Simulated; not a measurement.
Method: DFT PBE, scalar-relativistic, plane waves, PAW. All cells share a 420 eV cutoff and Γ-centred k meshes spaced about 0.3 Å⁻¹ or finer (0.25 for metals, 2π included). No spin polarisation.

Temperature and zero-point effects are left out.

Two forms of Cs3TeP3 were relaxed alike.

A. Space group P-62m (No. 189), hexagonal, a = 8.534 Å, c = 4.808 Å. Cs is surrounded by 6 P at 3.76–3.78 Å, 2 Te at 4.04 Å and 6 Cs at 4.61–4.81 Å; Te is surrounded by 3 P at 2.39 Å and 6 Cs at 4.04 Å; around P lie 1 Te at 2.39 Å and 6 Cs at 3.76–3.78 Å.

B. Space group P3m1 (No. 156), trigonal, a = 7.039 Å, c = 7.342 Å. Cs on its first site has 3 P at 3.85 Å, 3 Te at 4.11 Å and 3 Cs at 4.19 Å; Cs on its second site is surrounded by 6 P at 3.87–3.89 Å, 3 Te at 4.09 Å and 3 Cs at 4.19 Å; Cs on its third site has 6 P at 3.63 Å and 2 Te at 3.65–3.69 Å; Te has 2 Cs at 3.65–3.69 Å and 6 Cs at 4.09–4.11 Å; P has 2 P at 2.17 Å, 2 Cs at 3.63 Å and 3 Cs at 3.85–3.89 Å.

Task: Which would you expect to be lower, and how large is the difference?

Result: B is lower, by 290 meV/atom. A has space group P-62m (No. 189), 43.3 Å³/atom and a gap of 0.31 eV on its mesh; B has space group P3m1 (No. 156), 45.0 Å³/atom and no gap. Counting P or Te atoms around Cs (for each partner element, those within 1.25 times its shortest distance or 1.15 times the sum of covalent radii, where it is the nearest in units of that sum or under 1.3; a slash parts the counts of unlike sites), A has Cs 8 and B has Cs 6/8/9. B holds P–P units of three or more atoms (shortest 2.17 Å); in A the shortest P–P distance is 4.13 Å. The lower one is the more open, so pressure narrows the difference. Both come from trial cells of a structure search.

These runs have no spin–orbit coupling, which can matter for Te. Kohn–Sham gaps at this level usually fall short of measured ones. The missing spin–orbit coupling can work the other way here. Small gaps are read on the mesh alone, and bands can cross between its points. With atoms moved at random, B came back, yet its phonons dip to 21i cm⁻¹, so its stability is open. Other cells relaxed within their symmetry can be saddle points.

Wall time of the runs, where recorded: PBE cell relaxation (2 runs, 7 atoms), 2.2 to 4.1 min each on one thread; PBE phonon run, 6.8 min on 3 threads. They ran on Arm Neoverse V1. Launch command of the longest: `dft run input.yaml --threads 3 --pin off --max-ram 7680MiB --backend cpu --events-out ev --progress --plain --runs-dir out`. The times give a sense of scale, and aren't a controlled comparison. The hosts were shared, and the program was a development build.
